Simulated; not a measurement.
Level of theory: DFT PBE, scalar-relativistic, plane waves, PAW. Settings: cutoff 420 eV, Γ-centred meshes spaced at most about 0.3 Å⁻¹, and about 0.25 Å⁻¹ or finer for metals (2π included), Gaussian smearing. No spin polarisation.

All energies are static (0 K, no zero-point motion).

Problem. Order these relaxed structures of Zn3In4O by energy, lowest first, with the energy over the lowest of them.
A.

```xyz
8
Lattice="4.6742 -5.4839 0.0000 4.6742 5.4839 0.0000 0.0000 0.0000 3.2898" Properties=species:S:1:pos:R:3 pbc="T T T"
Zn    4.6742    0.0000    0.0000
Zn    2.3371    2.7419    1.6449
Zn    2.3371   -2.7419    1.6449
In    4.6742    2.9063    0.0000
In    7.5636    0.0000    1.6449
In    1.7847    0.0000    1.6449
In    4.6742   -2.9063    0.0000
O     0.0000    0.0000    0.0000
```

B.

```xyz
8
Lattice="3.2810 0.0000 0.0000 -1.6405 2.8414 0.0000 0.0000 0.0000 17.9460" Properties=species:S:1:pos:R:3 pbc="T T T"
Zn    0.0000    1.8943   17.3136
Zn    0.0000    0.0000    2.1298
Zn    0.0000    0.0000   15.2645
In    1.6405    0.9471   12.8961
In    0.0000    1.8943    4.3488
In    0.0000    0.0000   10.0424
In    1.6405    0.9471    7.1667
O     0.0000    0.0000    0.1815
```

C.

```xyz
8
Lattice="3.2711 0.0000 0.0000 0.0000 3.2711 0.0000 0.0000 0.0000 16.7279" Properties=species:S:1:pos:R:3 pbc="T T T"
Zn    0.0000    0.0000    8.3640
Zn    0.0000    0.0000   12.8894
Zn    0.0000    0.0000    3.8385
In    1.6355    0.0000   15.1868
In    1.6355    0.0000    6.0914
In    0.0000    1.6355   10.6365
In    0.0000    1.6355    1.5412
O     0.0000    0.0000    0.0000
```

Solution. B (0 meV/atom), A (83 meV/atom), C (108 meV/atom). Forms: B P3m1; A Cmmm; C P-4m2. Counting In or Zn atoms around O (for each partner element, those within 1.25 times its shortest distance or 1.15 times the sum of covalent radii, where it is the nearest in units of that sum or under 1.3): B has O 4; A has O 6; C has O 4. All come from invented guesses.

The k mesh leaves some 4 meV/atom of noise in the energy of each metallic cell. Cells relaxed within their symmetry can be saddle points. Some structure types and database cells were kept out of the candidates from the start, so a known form may be missing.
